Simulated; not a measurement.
# Two states of Cu$_{2}$Cl$_{2}$O

```
Cu Cl O
1.0
     5.97741    0.00000    0.00000
     1.47941   -5.74425    0.00000
     0.00000    0.00000   21.25061
Cu Cl O
4 4 2
Direct
  0.15392 0.84742 0.54514
  0.14964 0.35272 0.54319
  0.89845 0.60184 0.43129
  0.40550 0.59924 0.43364
  0.15075 0.09778 0.46648
  0.65170 0.60202 0.51339
  0.64777 0.10186 0.39999
  0.65184 0.09488 0.57749
  0.15595 0.09892 0.60001
  0.15662 0.59444 0.48863
```

Single point with PBE, with U_eff = 1.68 eV on Cu d (all-electron-ortho-atomic projectors), dipole correction along c. Cutoff 420 eV, PAW datasets, 3×3×1 Γ-centred k mesh, fermi-dirac filling (width 0.1 eV).

State A: no moments (no spin polarisation). State B: Cu1 up, Cu2 up, Cl8 up, O9 up (collinear spin).

Q: Which state is lower, and how do they differ?

A: State B is lower by 18.4 meV an atom at zero smearing; in free energy at this smearing B lies -13.2 meV an atom from A.

```json
{"state": "A", "free energy (meV/atom)": "13.2", "largest moment in a small sphere (μB)": "0.00", "net moment (μB/cell)": "0.00", "gap on mesh (eV)": "metal", "pressure (GPa)": "-0.5", "largest force (eV/Å)": "1.85"}
{"state": "B", "free energy (meV/atom)": "0.0", "largest moment in a small sphere (μB)": "0.76", "net moment (μB/cell)": "3.19", "gap on mesh (eV)": "metal", "pressure (GPa)": "-0.3", "largest force (eV/Å)": "1.71"}
```

Origin: a slab in vacuum, so it need not be a known compound. Caveats: the exchange-correlation potential is rough where the density is thin; the k mesh is coarse if the cell is a metal; atoms or cell far from equilibrium; stress is the mean over slab and vacuum.

Timing: of two timed runs behind this (inputs of 10 atoms), the shorter took 28 s of wall time and the longer 38 s, on 4 threads (processor not recorded). The program was a development build.
